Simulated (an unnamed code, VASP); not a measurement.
One calculation of Zn2Cu, two programs

File INCAR:

```
SYSTEM = Zn2Cu
ALGO = Normal
EDIFF = 1E-6
ENCUT = 520
GGA = PE
ISIF = 2
ISMEAR = 0
LASPH = .True.
LCHARG = .False.
LREAL = .False.
LWAVE = .False.
NBANDS = 24
NELM = 100
PREC = Accurate
SIGMA = 0.1
```

KPOINTS

```
k-points
0
Gamma
  8 8 8
  0 0 0
```

Contents of POSCAR:

```
Zn2Cu
1.0
   -1.5904191411      1.5904191411      3.9014969555
    1.5904191411     -1.5904191411      3.9014969555
    1.5904191411      1.5904191411     -3.9014969555
Zn Cu
2 1
Direct
    0.6650000000      0.6650000000      0.0000000000
    0.3350000000      0.3350000000      0.0000000000
    0.0000000000      0.0000000000      0.0000000000
```

Input for the unnamed code:

```yaml
crystal:
  lattice:
    - [-1.5904191411, 1.5904191411, 3.9014969555]
    - [1.5904191411, -1.5904191411, 3.9014969555]
    - [1.5904191411, 1.5904191411, -3.9014969555]
  atoms:
    - { symbol: Zn, position: [0.665, 0.665, 0.0] }
    - { symbol: Zn, position: [0.335, 0.335, 0.0] }
    - { symbol: Cu, position: [0.0, 0.0, 0.0] }
basis:
  ecutwfc: 420
kpoints:
  mp_grid: { grid: [8, 8, 8] }
hamiltonian:
  xc: pbe
scf:
  occupations: { method: gaussian, width: 0.1 }
  lower_state_search: "off"
output:
  forces: true
  stress: true
  eigenvalues: true
```

Alike in both runs: task single point; functional PBE; k mesh 8 × 8 × 8; occupations gaussian, width 0.1 eV; no spin polarisation.

|  | VASP | unnamed code |
| --- | --- | --- |
| version | VASP 6.6.1 | unnamed code |
| potentials or method | VASP PAW PBE potentials, release 64 (Zn, Cu) | scalar-relativistic, plane waves, PAW |
| plane-wave cutoff (eV) | 520 | 420 |
| valence electrons in the cell | 35 | 43 |

VASP gave:

| Quantity | Value |
| --- | --- |
| gap on the k mesh at the Fermi level (eV) | none |
| pressure (GPa) | 5.5 |
| largest component of the traceless stress (GPa) | 3.67 |
| rms of the force components (eV/Å) | 0.062 |

Question: Which values does the unnamed code return?

Answer: gap on the k mesh at the Fermi level (eV): none; pressure (GPa): 4.9; largest component of the traceless stress (GPa): 3.61; rms of the force components (eV/Å): 0.063.

Atom by atom the forces differ by 0.000 eV/Å (rms over components). A gap of «none» marks a metal or a gap that the smearing closes. The two sets of potentials don't hold the same shells in valence.

How long it took:

|  | unnamed code | VASP |
| --- | --- | --- |
| wall time | 12 s | not given |
| run on | 1 thread | 1 core |
| processor | Intel Xeon at 2.5 GHz (Skylake/Cascade Lake) | Intel Xeon Platinum 8559C (Emerald Rapids) |
| launch command | `dft run input.yaml --threads 1 --pin off --max-ram 2560MiB --backend cpu --events-out ev --progress --plain --runs-dir out` | `mpirun -np 1 vasp_std > vasp.out` |

Each run was timed once on a host shared with other jobs, which can slow it. A run may also have computed things that aren't shown. The unnamed code was a development build. These times show the scale of the cost.
